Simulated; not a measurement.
Calculated ⁹⁷Mo nuclear quadrupole resonance for Mo3Se4 under strain

Cell: an entry of the Crystallography Open Database (COD), relaxed with PBE at fixed cell and then changed (z stretched by 3 %, ions relaxed).

```
Mo Se
1.0
     4.77250    2.75540    3.84877
    -4.77250    2.75540    3.84877
     0.00000   -5.51081    3.84877
Mo Se
6 8
Direct
  0.22758 0.41543 0.55029
  0.55029 0.22758 0.41543
  0.41543 0.55029 0.22758
  0.77242 0.58457 0.44971
  0.44971 0.77242 0.58457
  0.58457 0.44971 0.77242
  0.38397 0.12484 0.74768
  0.74768 0.38397 0.12484
  0.12484 0.74768 0.38397
  0.61603 0.87516 0.25232
  0.25232 0.61603 0.87516
  0.87516 0.25232 0.61603
  0.22276 0.22276 0.22276
  0.77724 0.77724 0.77724
```

Sites (sets of like atoms) are named by element and the number of their first atom in this list.

The numbers come from a DFT calculation (PBE, plane waves and PAW, scalar-relativistic, 420 eV cutoff, Γ-centred 6×6×6 k-points, Fermi–Dirac smearing 0.05 eV).

⁹⁷Mo: I = 5/2, Q = 255.0 mb (year-2017 value). Static lattice, zero field.

Task: Predict the zero-field ⁹⁷Mo lines of each site.

Result: For I = 5/2 and η = 0 the lines are 3|C_Q|/20 and twice that; η pulls their ratio below 2. At large η the states mix, and weaker lines appear at sums of the main ones; lines under 5 % of the strongest are left out.

| site | atoms | V_zz (10²¹ V/m²) | C_Q (MHz) | η | line frequencies (MHz) |
| --- | --- | --- | --- | --- | --- |
| Mo | 1, 2, 3, 4, 5, 6 | 2.69 | 16.6 | 0.77 | 3.75, 4.56, 8.31 |

Task: And for ⁹⁵Mo (I = 5/2, Q = -22.00 mb) on Mo?

Result: C_Q scales with Q to -1.43 MHz, with lines at 0.324, 0.393, 0.717 MHz.

The run finds no gap above 0.1 eV (a metal, or nearly one), so the gradients can move by 10 % or more with the k-mesh. Without spin–orbit coupling (the program notes it for Mo) the gradients can shift by some per cent, and by up to a factor of two, as the program warns.

Timing: the run behind this (14 atoms in its input) needed 1.9 min on 4 threads of Intel Xeon Platinum 8259CL (Skylake/Cascade Lake), with a peak memory of 2 GiB. Command: `dft run input.yaml --threads 4 --pin off --max-ram 8192MiB --backend cpu --events-out ev --progress --plain --runs-dir out`. The host was shared, and the program was a development build.
